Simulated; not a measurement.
The calculation used an electronic-structure code, DFT PBE, scalar-relativistic, plane waves, PAW. Settings: cutoff 420 eV, Γ-centred meshes spaced at most about 0.3 Å⁻¹, and about 0.25 Å⁻¹ or finer for metals (2π included), Gaussian smearing. No spin polarisation.

Energies over the elements count from the elements' standard structures at the same level (O₂ as a molecule), with no fitted energy shifts.

Temperature and zero-point effects are left out. Only the structures computed here compete, so a lower one can exist. These runs have no spin–orbit coupling, which can matter for Hf.

A search for La4Hf2O gave 4 distinct relaxed structures. Coordination counts Hf or La atoms around O (for each partner element, those within 1.25 times its shortest distance or 1.15 times the sum of covalent radii, where it is the nearest in units of that sum or under 1.3). Cells relaxed within their symmetry can be saddle points.

Task: What is the best candidate for La4Hf2O?

Result: The one with space group P4/mmm (No. 123), reached from: a cell proposed by chemical analogy. It has a = 3.500 Å, c = 15.313 Å, 26.8 Å³/atom, no gap on the mesh. La on a site of symmetry 4mm is surrounded by 1 O at 2.92 Å, 4 Hf at 3.43 Å, 4 La at 3.50 Å and 4 La at 3.83 Å; La on a site of symmetry 4/mmm has 4 O at 2.47 Å, 4 La at 3.50 Å and 8 La at 3.83 Å; Hf is surrounded by 8 La at 3.42–3.43 Å and 4 Hf at 3.50 Å; around O lie 4 La at 2.47 Å and 2 La at 2.92 Å; 1 more site not described. Its energy over the elements is −0.60 eV/atom. It lies below the elements, which doesn't yet make it stable against other compounds or structures. An observed structure of this formula, if there is one, may be missing.

```xyz
7
Lattice="3.4999 0.0000 0.0000 0.0000 3.4999 0.0000 0.0000 0.0000 15.3131" Properties=species:S:1:pos:R:3 pbc="T T T"
La    1.7499    1.7499    2.9224
La    1.7499    1.7499   12.3907
La    0.0000    0.0000    0.0000
La    1.7499    1.7499    7.6566
Hf    0.0000    0.0000   10.0153
Hf    0.0000    0.0000    5.2978
O     1.7499    1.7499    0.0000
```

Task: How much higher is the R-3m structure with 27.3 Å³/atom and coordination O 6 (reached from: a cell proposed by chemical analogy)?

Result: 16 meV/atom. It has no gap on its mesh.

Task: How much higher is the P-3m1 structure with 27.1 Å³/atom and coordination O 6 (reached from: a cell proposed by chemical analogy)?

Result: 38 meV/atom. It has no gap on its mesh.
